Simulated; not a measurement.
# BaLiB₃S₆: S-33 NMR of the central transition

Cell: a structure deposited in the COD, ions relaxed with PBE at fixed cell.

Space group Cc (No. 9); a = 15.1160, b = 8.8240, c = 8.1790 Å, β = 117.46°.

| site | Wyckoff | site symmetry | x | y | z |
| --- | --- | --- | --- | --- | --- |
| Ba | 4a | 1 | 0.7408 | 0.1211 | 0.4740 |
| Li | 4a | 1 | 0.3986 | 0.1012 | 0.4305 |
| B5 | 4a | 1 | 0.2017 | 0.0413 | 0.5487 |
| B7 | 4a | 1 | 0.9813 | 0.9997 | 0.4492 |
| B9 | 4a | 1 | 0.5698 | 0.8160 | 0.5218 |
| S11 | 4a | 1 | 0.4566 | 0.7028 | 0.4364 |
| S13 | 4a | 1 | 0.5705 | 0.0105 | 0.5808 |
| S15 | 4a | 1 | 0.1010 | 0.9095 | 0.5088 |
| S17 | 4a | 1 | 0.3176 | 0.9609 | 0.5863 |
| S19 | 4a | 1 | 0.8768 | 0.8806 | 0.4058 |
| S21 | 4a | 1 | 0.6926 | 0.7477 | 0.5611 |

One atom of each set is listed; the run and its k-mesh use a cell of 22 atoms with edges of 8.75, 8.75, 8.18 Å.

The numbers come from a DFT calculation (r2SCAN, plane waves and PAW, scalar-relativistic, 500 eV cutoff, Γ-centred 4×4×4 k-points, Fermi–Dirac smearing 0.02 eV).

S-33 has I = 3/2 and Q = -69.40 mb (Pyykkö 2018); at 23.5 T its Larmor frequency is ν₀ = 76.9 MHz. Only the quadrupole interaction is simulated: positions count from each site's isotropic chemical shift, and shift anisotropy, dipolar and J coupling are left out.

(1) What does the S-33 spectrum (static powder) show for each site?

Answers

(1) 

| site | first shell | C_Q (MHz) | η | P_Q (MHz) | δ_QIS (ppm) | breadth (kHz) |
| --- | --- | --- | --- | --- | --- | --- |
| S11 | 2 B at 1.82 Å, angle 113° | -16.7 | 0.37 | 17.1 | -1230 | 628 |
| S13 | 1 B at 1.78 Å; also 1 Li at 2.44 Å, 2 Ba at 3.23–3.27 Å | 14.9 | 0.91 | 16.8 | -1198 | 689 |
| S15 | 2 B at 1.82–1.83 Å, angle 114° | -16.4 | 0.30 | 16.6 | -1167 | 576 |
| S17 | 1 B at 1.78 Å; also 2 Li at 2.47–2.56 Å, 1 Ba at 3.19 Å | 15.8 | 0.92 | 17.9 | -1351 | 777 |
| S19 | 1 B at 1.79 Å; also 1 Li at 2.48 Å, 2 Ba at 3.16–3.18 Å | -15.5 | 0.83 | 17.2 | -1246 | 713 |
| S21 | 2 B at 1.83 Å, angle 114°; also 1 Ba at 3.32 Å | -15.5 | 0.33 | 15.7 | -1048 | 524 |

δ_QIS = −(ν_Q²/30ν₀²)[I(I+1) − 3/4](1 + η²/3) × 10⁶ ppm with ν_Q = 3|C_Q|/[2I(2I−1)]; it falls as 1/B₀² in ppm, and the breadth as 1/B₀ in kHz.

At S11, S15 and S21 V_zz runs parallel to the line that joins its two neighbours (within 3°) in each case.

The run took 5.3 min of wall time (5.3 min of CPU time) and 1.9 GiB at its peak, on 1 thread of Arm Neoverse V1 (aarch64; 8 cores open to the job, memory cap 3.0 GiB, no GPU), a shared host with a load of 0.6 a core.
